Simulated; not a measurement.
Computed with an electronic-structure code, DFT PBE, scalar-relativistic, plane waves, PAW. Settings: cutoff 420 eV, Γ-centred meshes spaced at most about 0.3 Å⁻¹, and about 0.25 Å⁻¹ or finer for metals (2π included), Gaussian smearing. No spin polarisation in the final relaxations.

These are static total energies at zero pressure.

Two forms of Al₃Pd₂ were relaxed alike.

A.

```xyz
10
Lattice="5.8426 0.0000 0.0000 0.0000 5.8426 0.0000 0.0000 0.0000 5.8426" Properties=species:S:1:pos:R:3 pbc="T T T"
Al    0.0000    2.9213    2.9213
Al    0.0000    2.9213    0.0000
Al    2.9213    0.0000    2.9213
Al    0.0000    0.0000    2.9213
Al    2.9213    0.0000    0.0000
Al    2.9213    2.9213    0.0000
Pd    1.4606    1.4606    1.4606
Pd    1.4606    4.3819    4.3819
Pd    4.3819    4.3819    1.4606
Pd    4.3819    1.4606    4.3819
```

B.

```xyz
5
Lattice="4.5997 0.0000 0.0000 0.0000 4.5997 0.0000 0.0000 0.0000 7.3471" Properties=species:S:1:pos:R:3 pbc="T T T"
Al    0.0000    0.0000    4.9376
Al    0.0000    0.0000    2.4095
Al    0.0000    0.0000    0.0000
Pd    0.0000    2.2998    0.0000
Pd    2.2998    0.0000    0.0000
```

**Question.** Which is lower in energy, and by how much?

**Answer.** A is lower, by 1.10 eV/atom. A has space group Pn-3m (No. 224), 19.9 Å³/atom and no gap on its mesh; B has space group P4/mmm (No. 123), 31.1 Å³/atom and no gap. Counting all near atoms (those within 1.25 times the shortest distance at each site; a plus sign parts nearer from farther groups; a slash parts the counts of unlike sites), A has Al 4+4, Pd 6 and B has Al 2/6, Pd 2. The denser one is the lower, and pressure would at first widen the difference. In A, Al is surrounded by 4 Pd at 2.53 Å and 4 Al at 2.92 Å; Pd has 6 Al at 2.53 Å. In B, Al on a site of symmetry 4mm is surrounded by 2 Al at 2.41–2.53 Å; around Al on a site of symmetry 4/mmm lie 4 Pd at 2.30 Å and 2 Al at 2.41 Å; Pd has 2 Al at 2.30 Å. Both come from invented guesses. A third cell relaxed alike, in P-4m2, lies 201 meV/atom below the lower of the two.

Cells relaxed within their symmetry can be saddle points.

Timing: 3 of the runs behind this (PBE cell relaxation; inputs of 5 to 10 atoms) took 60 s to 2.6 min of wall time each, on one thread of Intel Xeon at 2.5 GHz (Skylake/Cascade Lake). Launch command: `dft run input.yaml --threads 1 --pin off --max-ram 2560MiB --backend cpu --events-out ev --progress --plain --runs-dir out`. The hosts were shared, so the times are rough. The program was a development build.
